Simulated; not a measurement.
The structure comes from a relaxation in the same program, started in the zincblende type, and has space group F-43m. Whether it is a known phase or the ground state wasn't checked.

A run on TiS: DFT, PBE, all-electron LAPW, scalar-relativistic. The input:

```yaml
crystal:
  lattice:
    - [0.0, 2.7223560441, 2.7223560441]
    - [2.7223560441, 0.0, 2.7223560441]
    - [2.7223560441, 2.7223560441, 0.0]
  atoms:
    - { symbol: Ti, position: [0.0, 0.0, 0.0] }
    - { symbol: S, position: [0.25, 0.25, 0.25] }
kpoints:
  mp_grid: { grid: [11, 11, 11] }
scf:
  occupations: { method: fermi_dirac, width: 0.05 }
hamiltonian:
  xc: pbe
  pseudopotentials:
    kind: all_electron
    lapw: { basis_error: 0.00025, muffin_tin_radii: { S: 1.318, Ti: 1.318 } }
output:
  forces: true
  stress: true
  eigenvalues: true
```

Q: Can this result be used?

A: No. The input was rejected before any iteration. The typed spheres overlap: twice 1.318 Å exceeds the shortest distance, 2.358 Å; smaller radii, or none typed, cure it. It says:
```
Error: `kind: all_electron` solves this crystal on LAPW (the input types lapw, or this build lists no dataset of some species for it), and no LAPW basis is found for it: the given muffin-tin radii of S and Ti, or the smallest supported ones, add up to 2.636 Å, and 2.358 Å are free between these atoms; give smaller radii, or leave one out; where each species has a listed dataset, leave lapw and dirac_shells out and run without spin–orbit coupling, or set another kind (and leave the keys of all_electron out)
```

The run behind this (2 atoms in its input) lasted 0.04 s of wall time on one thread (processor not recorded). The program was a development build.
